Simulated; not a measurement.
An ordered 4-atom cell of TlBiSe2 on the rocksalt lattice (R-3m) was relaxed with 5 functionals in a plane-wave code, cell and atoms free, the symmetry of the start kept (meshes: PBE 8×8×8, r2SCAN 6×6×6, PBEsol 6×6×6, LDA 6×6×6, HSE06 4×4×4). No spin polarisation. The prototype was imposed, so other structures may be more stable.

The r2SCAN result:
```cif
data_structure
_symmetry_space_group_name_H-M 'R-3m:H'
_symmetry_Int_Tables_number 166
_cell_length_a 4.2783
_cell_length_b 4.2783
_cell_length_c 22.8160
_cell_angle_alpha 90.000
_cell_angle_beta 90.000
_cell_angle_gamma 120.000
_cell_volume 361.67
loop_
_atom_site_label
_atom_site_type_symbol
_atom_site_symmetry_multiplicity
_atom_site_Wyckoff_symbol
_atom_site_fract_x
_atom_site_fract_y
_atom_site_fract_z
_atom_site_occupancy
Tl1 Tl 3 a 0.00000 0.00000 0.00000 1
Bi1 Bi 3 b 0.66667 0.33333 0.83333 1
Se1 Se 6 c 0.33333 0.66667 0.90550 1
```

The symmetry is R-3m (No. 166, trigonal); a = 4.278 Å, c = 22.816 Å in the conventional setting, 30.14 Å³ an atom. Around Tl lie 6 Se at 3.28 Å; around Bi lie 6 Se at 2.97 Å; around Se lie 3 Bi at 2.97 Å and 3 Tl at 3.28 Å.

(1) What lattice does LDA give?

(2) How does the cell change with HSE06?

(3) Held at the r2SCAN cell, what mean stress do LDA and PBE find, and does its sign point to their own minimum?

Answers

(1) a = 4.206 Å, c = 21.703 Å; the volume differs by -8.1 % from r2SCAN's. Tl is surrounded by 6 Se at 3.13 Å; Bi is surrounded by 6 Se at 2.93 Å; Se is surrounded by 3 Bi at 2.93 Å and 3 Tl at 3.13 Å.

(2) a = 4.272 Å, c = 22.774 Å; the volume differs by -0.5 % from r2SCAN's. Tl is surrounded by 6 Se at 3.28 Å; Bi is surrounded by 6 Se at 2.96 Å; Se is surrounded by 3 Bi at 2.96 Å and 3 Tl at 3.28 Å.

(3) Yes. LDA -3.10 GPa, and its relaxed volume is -8.1 % from r2SCAN's; PBE +1.00 GPa, and its relaxed volume is +2.3 % from r2SCAN's. Compression counts positive, so a positive stress asks for a larger cell.

Wall times with 4 atoms in the input: PBE band structure, 6.7 s; LDA single point, 7.4 s; LDA relaxation, 13 s; PBEsol relaxation, 14 s; r2SCAN relaxation, 25 s; PBE relaxation, 35 s; HSE06 relaxation, 2 min. They ran on 4 threads of Arm Neoverse V1. Launch command: `dft run input.yaml --threads 4 --pin off --max-ram 7372MiB --backend cpu --events-out ev --progress --plain --runs-dir out`. This isn't a like-for-like benchmark. The hosts were shared, and the program was a development build.
